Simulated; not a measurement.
An input:

```yaml
crystal:
  lattice:
    - [3.8738652127, 0.0, 0.0]
    - [0.0, 3.8738652127, 0.0]
    - [0.0, 0.0, 3.8738652127]
  atoms:
    - { symbol: C, position: [0.0, 0.0, 1.0] }
    - { symbol: C, position: [0.5, 0.5, 0.5] }
    - { symbol: C, position: [0.25, 1.0, 0.5] }
    - { symbol: C, position: [0.75, 1.0, 0.5] }
    - { symbol: C, position: [0.5, 0.25, 1.0] }
    - { symbol: C, position: [0.5, 0.75, 1.0] }
    - { symbol: C, position: [1.0, 0.5, 0.25] }
    - { symbol: C, position: [0.0, 0.5, 0.75] }
hamiltonian:
  xc: pbe
  pseudopotentials:
    kind: paw
    paw:
      C: "pseudopotentials/C.paw"
basis:
  ecutwfc: 420
  fft_grid_basis: typed
kpoints:
  mp_grid: { grid: [9, 9, 9], shift: [0, 0, 0] }
magnetization:
  spin_polarized: false
scf:
  occupations: { method: fermi_dirac, width: 0.1 }
```

Terminal output

```
Engine: dft, x86_64-unknown-linux-gnu
Pseudopotentials: kind: paw
Pseudopotential: C, paw, valence charge 4, recommended cutoff 420 eV (normal) 
Functional definition: PBE
  parameter kappa = 0.804
  parameter beta = 0.06672455060314922
  exchange = pbe_x(kappa = kappa, mu = beta*pi^2/3)
  correlation = pbe_c(beta = beta)
Crystal: 8 atoms, lattice volume = 58.134 Å³
Basis set: ecut = 420 eV, 1141 PW (Γ)
Bands: 24, of which v1, the nominal top of the filled ones, is band 16 counted from 1 (15 counted from 0)
Symmetry: 48 space group operations
Space group: Pm-3n (ITA 223), of the structure as read, at distance tolerance 3.9e-5 Å
k-points: 35 of 729
Non-local potential: C, projectors of the file, l = 0: 2, l = 1: 2, l = 2: 1
PAW form: soft (Blöchl's): semilocal exchange-correlation on the pseudo side does not see the compensation charge
PAW one-centre angular grid: C, 110 points (default); XC on 64 Gauss nodes
Initial density: superposition of atomic densities (neutral atoms: chi_scale 0, normalization atom), corrected by the library's trained network
Initial wavefunctions: pseudopotential atomic-orbital guess
Functional: x = pbe(κ = 0.804, μ = 0.2195149727645171), c = pbe(β = 0.06672455060314922)
SCF iter   1: F=—  HF=-1971.109562 eV  |F-HF|=—  |Δ(HF+E_count)|=         —  Δρ=5.51e-3  dr2=2.05e-2  ethr=1.77e-3  ⟨swp⟩=4.3  Hψ=3348  notcnv=0
SCF iter   2: F=—  HF=-1971.106413 eV  |F-HF|=—  |Δ(HF+E_count)|=   3.15e-3  Δρ=2.36e-3  dr2=3.36e-3  ethr=6.41e-5  ⟨swp⟩=1.0  Hψ=1120  notcnv=0
SCF iter   3: F=—  HF=-1971.106420 eV  |F-HF|=—  |Δ(HF+E_count)|=   7.61e-6  Δρ=3.71e-4  dr2=2.84e-5  ethr=1.05e-5  ⟨swp⟩=2.0  Hψ=1181  notcnv=0
SCF iter   4: F=—  HF=-1971.106441 eV  |F-HF|=—  |Δ(HF+E_count)|=   2.03e-5  Δρ=3.48e-5  dr2=6.30e-7  ethr=8.86e-8  ⟨swp⟩=2.7  Hψ=1486  notcnv=0
iter 5 did not close the SCF: its close was put off for the readings that it lacked (scf_convergence_deferred on its scf_iter line)
SCF iter   5: F=-1971.106441 eV  HF=-1971.106441 eV  |F-HF|=7.23e-9  |Δ(HF+E_count)|=   2.76e-8  Δρ=6.68e-6  dr2=1.03e-8  ethr=1.97e-9  ⟨swp⟩=2.6  Hψ=1365  notcnv=0
SCF iter   6: F=-1971.106441 eV  HF=-1971.106441 eV  |F-HF|=3.02e-11  |Δ(HF+E_count)|=   8.21e-9  Δρ=9.40e-7  dr2=3.36e-10  ethr=3.22e-11  ⟨swp⟩=1.0  Hψ=2402  notcnv=0
SCF 1 converged in 6 iterations: F = -1971.106441 eV  dr2 = 3.36e-10
SCF converged after 6 iterations
Free energy (F): -1971.106441 eV
Harris-Foulkes:  -1971.106441 eV  (|F-HF|=3.02e-11)
Internal energy: -1971.001336 eV  (E = F + TS)
E sigma→0 (E₀):  -1971.053888 eV
Entropy (-TS):   -0.105105 eV (-13.138 meV/atom)
Fermi energy:    10.468920 eV
--- Per-component energies (eV) ---
  E_band       = 104.785842
  E_kinetic    = 620.582700
  E_local      = -350.523241  (includes V_loc(G=0)·N_el)
  E_nonlocal   = 229.729513
  E_hartree    = 46.807025
  E_xc         = -369.177204
  E_vxc        = -456.311298  (∫ρ·V_xc dr)
  E_paw        = -777.317509  (= ΣΔE_a)
  E_vpaw       = -32.305957  (= ΣTr[D̂ρ^β])
  E_aug_tail   = 0.000007  (compensation charges beyond the density's cutoff)
  E_ewald      = -1371.102628
  E_smearing   = -0.105105  (= −TS)
  E_closure    = 0.000000  (closes the sum)
  Σ components = -1971.106441   (vs F -1971.106441, Δ=0.00e0)
```

The run behind this (8 atoms in its input) needed 2 s on 2 threads (processor not recorded). The program was a development build.
